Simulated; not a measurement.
Input, command and steps of a relaxation.

```yaml
crystal:
  lattice:
    - [4.3346797905, 0.0, 0.0]
    - [0.0, 4.3346797905, 0.0]
    - [0.0, 0.0, 4.3738915321]
  atoms:
    - { symbol: Nb, position: [0.0, 0.5, 0.5] }
    - { symbol: Nb, position: [0.5, 0.0, 0.5] }
    - { symbol: Ge, position: [0.0, 0.0, 0.0] }
    - { symbol: "N", position: [0.255, 0.255, 0.275] }
    - { symbol: "N", position: [0.255, 0.745, 0.725] }
    - { symbol: "N", position: [0.745, 0.745, 0.275] }
    - { symbol: "N", position: [0.745, 0.255, 0.725] }
basis:
  ecutwfc: 420
kpoints:
  mp_grid: { grid: [4, 4, 4] }
hamiltonian:
  xc: pbe
scf:
  occupations: { method: gaussian, width: 0.1 }
  lower_state_search: "off"
output:
  forces: true
  stress: true
  eigenvalues: true
relax:
  adjacent_minimum: "off"
  f_tol: 0.04
  max_steps: 70
  cell: { stress_tol: 0.4 }
```

```bash
dft run input.yaml --threads 1 --pin off --max-ram 2560MiB --backend cpu --events-out ev --progress --plain --runs-dir out
```

Method: DFT PBE, scalar-relativistic, plane waves, PAW.

Of 10 frames 10 are shown, positions in Å and forces in eV/Å; the SCF threshold varies from step to step. Steps run on the plane waves of an earlier cell, with a Pulay correction in the pressure. The basis is chosen afresh for the last frame, the zero of the energies, and at times for earlier ones too; energy and pressure can step there, also at an unchanged geometry. Here that happened at step 8 (-19 meV/atom, 1.7 GPa); frames between the last choice of the basis and such a step carry an error that grows, as the cell changes, to that size.

```xyz
7
Lattice="4.3347 0.0000 0.0000 0.0000 4.3347 0.0000 0.0000 0.0000 4.3739" Properties=species:S:1:pos:R:3:forces:R:3 pbc="T T T" step=1 free_energy_over_end_meV_per_atom=597.76 pressure_GPa=64.04
Nb    0.0000    2.1673    2.1869    0.0000    0.0000    0.0000
Nb    2.1673    0.0000    2.1869    0.0000    0.0000    0.0000
Ge    0.0000    0.0000    0.0000    0.0000    0.0000    0.0000
N     1.1053    1.1053    1.2028   -0.4181   -0.4181   -4.8172
N     1.1053    3.2293    3.1711   -0.4181    0.4181    4.8172
N     3.2293    3.2293    1.2028    0.4181    0.4181   -4.8172
N     3.2293    1.1053    3.1711    0.4181   -0.4181    4.8172
7
Lattice="4.5458 0.0000 0.0000 0.0000 4.5458 0.0000 0.0000 0.0000 4.5430" Properties=species:S:1:pos:R:3:forces:R:3 pbc="T T T" step=2 free_energy_over_end_meV_per_atom=113.84 pressure_GPa=17.61
Nb    0.0000    2.2729    2.2715    0.0000    0.0000    0.0000
Nb    2.2729    0.0000    2.2715    0.0000    0.0000    0.0000
Ge    0.0000    0.0000    0.0000    0.0000    0.0000    0.0000
N     1.1188    1.1188    1.2115   -0.4786   -0.4786   -1.4106
N     1.1188    3.4269    3.3315   -0.4786    0.4786    1.4106
N     3.4269    3.4269    1.2115    0.4786    0.4786   -1.4106
N     3.4269    1.1188    3.3315    0.4786   -0.4786    1.4106
7
Lattice="4.6478 0.0000 0.0000 0.0000 4.6478 0.0000 0.0000 0.0000 4.7136" Properties=species:S:1:pos:R:3:forces:R:3 pbc="T T T" step=3 free_energy_over_end_meV_per_atom=35.13 pressure_GPa=2.41
Nb    0.0000    2.3239    2.3568    0.0000    0.0000    0.0000
Nb    2.3239    0.0000    2.3568    0.0000    0.0000    0.0000
Ge    0.0000    0.0000    0.0000    0.0000    0.0000    0.0000
N     1.0836    1.0836    1.2720   -0.1759   -0.1759   -0.5995
N     1.0836    3.5642    3.4417   -0.1759    0.1759    0.5995
N     3.5642    3.5642    1.2720    0.1759    0.1759   -0.5995
N     3.5642    1.0836    3.4417    0.1759   -0.1759    0.5995
7
Lattice="4.6695 0.0000 0.0000 0.0000 4.6695 0.0000 0.0000 0.0000 4.7227" Properties=species:S:1:pos:R:3:forces:R:3 pbc="T T T" step=4 free_energy_over_end_meV_per_atom=29.23 pressure_GPa=-0.96
Nb    0.0000    2.3347    2.3613    0.0000    0.0000    0.0000
Nb    2.3347    0.0000    2.3613    0.0000    0.0000    0.0000
Ge    0.0000    0.0000    0.0000    0.0000    0.0000    0.0000
N     1.0810    1.0810    1.2593   -0.1832   -0.1832   -0.2907
N     1.0810    3.5884    3.4634   -0.1832    0.1832    0.2907
N     3.5884    3.5884    1.2593    0.1832    0.1832   -0.2907
N     3.5884    1.0810    3.4634    0.1832   -0.1832    0.2907
7
Lattice="4.6699 0.0000 0.0000 0.0000 4.6699 0.0000 0.0000 0.0000 4.6550" Properties=species:S:1:pos:R:3:forces:R:3 pbc="T T T" step=5 free_energy_over_end_meV_per_atom=21.20 pressure_GPa=-1.00
Nb    0.0000    2.3350    2.3275    0.0000    0.0000    0.0000
Nb    2.3350    0.0000    2.3275    0.0000    0.0000    0.0000
Ge    0.0000    0.0000    0.0000    0.0000    0.0000    0.0000
N     1.0562    1.0562    1.2000   -0.0199   -0.0199    0.1104
N     1.0562    3.6137    3.4550   -0.0199    0.0199   -0.1104
N     3.6137    3.6137    1.2000    0.0199    0.0199    0.1104
N     3.6137    1.0562    3.4550    0.0199   -0.0199   -0.1104
7
Lattice="4.6568 0.0000 0.0000 0.0000 4.6568 0.0000 0.0000 0.0000 4.6721" Properties=species:S:1:pos:R:3:forces:R:3 pbc="T T T" step=6 free_energy_over_end_meV_per_atom=20.55 pressure_GPa=-0.32
Nb    0.0000    2.3284    2.3361    0.0000    0.0000    0.0000
Nb    2.3284    0.0000    2.3361    0.0000    0.0000    0.0000
Ge    0.0000    0.0000    0.0000    0.0000    0.0000    0.0000
N     1.0532    1.0532    1.2089   -0.0235   -0.0235    0.0114
N     1.0532    3.6036    3.4633   -0.0235    0.0235   -0.0114
N     3.6036    3.6036    1.2089    0.0235    0.0235    0.0114
N     3.6036    1.0532    3.4633    0.0235   -0.0235   -0.0114
7
Lattice="4.6418 0.0000 0.0000 0.0000 4.6418 0.0000 0.0000 0.0000 4.6918" Properties=species:S:1:pos:R:3:forces:R:3 pbc="T T T" step=7 free_energy_over_end_meV_per_atom=20.28 pressure_GPa=0.18
Nb    0.0000    2.3209    2.3459    0.0000    0.0000    0.0000
Nb    2.3209    0.0000    2.3459    0.0000    0.0000    0.0000
Ge    0.0000    0.0000    0.0000    0.0000    0.0000    0.0000
N     1.0464    1.0464    1.2133    0.0054    0.0054   -0.0066
N     1.0464    3.5954    3.4784    0.0054   -0.0054    0.0066
N     3.5954    3.5954    1.2133   -0.0054   -0.0054   -0.0066
N     3.5954    1.0464    3.4784   -0.0054    0.0054    0.0066
7
Lattice="4.6418 0.0000 0.0000 0.0000 4.6418 0.0000 0.0000 0.0000 4.6918" Properties=species:S:1:pos:R:3:forces:R:3 pbc="T T T" step=8 free_energy_over_end_meV_per_atom=1.26 pressure_GPa=1.87
Nb    0.0000    2.3209    2.3459    0.0000    0.0000    0.0000
Nb    2.3209    0.0000    2.3459    0.0000    0.0000    0.0000
Ge    0.0000    0.0000    0.0000    0.0000    0.0000    0.0000
N     1.0464    1.0464    1.2133    0.0074    0.0074   -0.0025
N     1.0464    3.5954    3.4784    0.0074   -0.0074    0.0025
N     3.5954    3.5954    1.2133   -0.0074   -0.0074   -0.0025
N     3.5954    1.0464    3.4784   -0.0074    0.0074    0.0025
7
Lattice="4.6587 0.0000 0.0000 0.0000 4.6587 0.0000 0.0000 0.0000 4.7214" Properties=species:S:1:pos:R:3:forces:R:3 pbc="T T T" step=9 free_energy_over_end_meV_per_atom=0.55 pressure_GPa=0.10
Nb    0.0000    2.3293    2.3607    0.0000    0.0000    0.0000
Nb    2.3293    0.0000    2.3607    0.0000    0.0000    0.0000
Ge    0.0000    0.0000    0.0000    0.0000    0.0000    0.0000
N     1.0484    1.0484    1.2293   -0.0111   -0.0111    0.0048
N     1.0484    3.6102    3.4921   -0.0111    0.0111   -0.0048
N     3.6102    3.6102    1.2293    0.0111    0.0111    0.0048
N     3.6102    1.0484    3.4921    0.0111   -0.0111   -0.0048
7
Lattice="4.6587 0.0000 0.0000 0.0000 4.6587 0.0000 0.0000 0.0000 4.7214" Properties=species:S:1:pos:R:3:forces:R:3 pbc="T T T" step=10 free_energy_over_end_meV_per_atom=0.00 pressure_GPa=0.10
Nb    0.0000    2.3293    2.3607    0.0000    0.0000    0.0000
Nb    2.3293    0.0000    2.3607    0.0000    0.0000    0.0000
Ge    0.0000    0.0000    0.0000    0.0000    0.0000    0.0000
N     1.0484    1.0484    1.2293   -0.0111   -0.0111    0.0050
N     1.0484    3.6102    3.4921   -0.0111    0.0111   -0.0050
N     3.6102    3.6102    1.2293    0.0111    0.0111    0.0050
N     3.6102    1.0484    3.4921    0.0111   -0.0111   -0.0050
```

The start puts this composition into another compound's structure type, which needn't suit it. At the end the space group is P-42m (tolerance 0.05 Å).

It took 18 s on 1 thread of AMD EPYC 9R45 96-Core Processor (Zen 5), on a shared host, peak memory 0.44 GiB.

The k mesh is coarse.